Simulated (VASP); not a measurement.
The system is TePd.

```
Pd Te
1.0
     4.03477    0.00000    0.00000
    -2.01739    3.49422    0.00000
     0.00000    0.00000    3.93774
Pd Te
1 1
Cartesian
  0.0000 0.0000 0.0000
  2.0174 1.1647 1.9689
```

Measurements of this composition are mostly on another form, of space group No. 194.

Base run:

```yaml
Program: VASP 6.6.1
Functional: LDA
Potentials_or_basis: VASP PAW LDA potentials, release 64 (Pd, Te)
Cutoff: 520 eV
k_mesh: 5 × 5 × 5
Occupations: gaussian, width 0.05 eV
Spin: collinear spin, ferromagnetic start
Starting_moments: "[0.5, 0.0] μB"
Fixed_moment: 3 μB
Hubbard_terms: Pd d U = 6 eV
```

Its results: pressure -6.9 GPa; site moments Pd +1.43; Te +0.81 μB.

Problem. The run is repeated on the same cell with these changes: hubbard terms from Pd d U = 6 eV to Pd d U = 4 eV; further incar settings from ALGO = Normal; EDIFF = 1e-06 to ALGO = Normal; EDIFF = 1e-07. What comes out?

Solution. Pressure -7.9 GPa; site moments Pd +1.27; Te +0.87 μB.

Caveats: the moment is held away from its start; the total moment is fixed, so each spin has its own Fermi level; the U is typed as a test and isn't derived for this compound.

Run times: of two timed runs behind this (LDA+U single point; inputs of 2 atoms), the shorter took 18 s of wall time and the longer 63 s, on one MPI rank of Intel Xeon Platinum 8375C (Ice Lake). Launch command: `mpirun -np 1 vasp_std > vasp.out`. The hosts were shared with other jobs, which can slow a run.
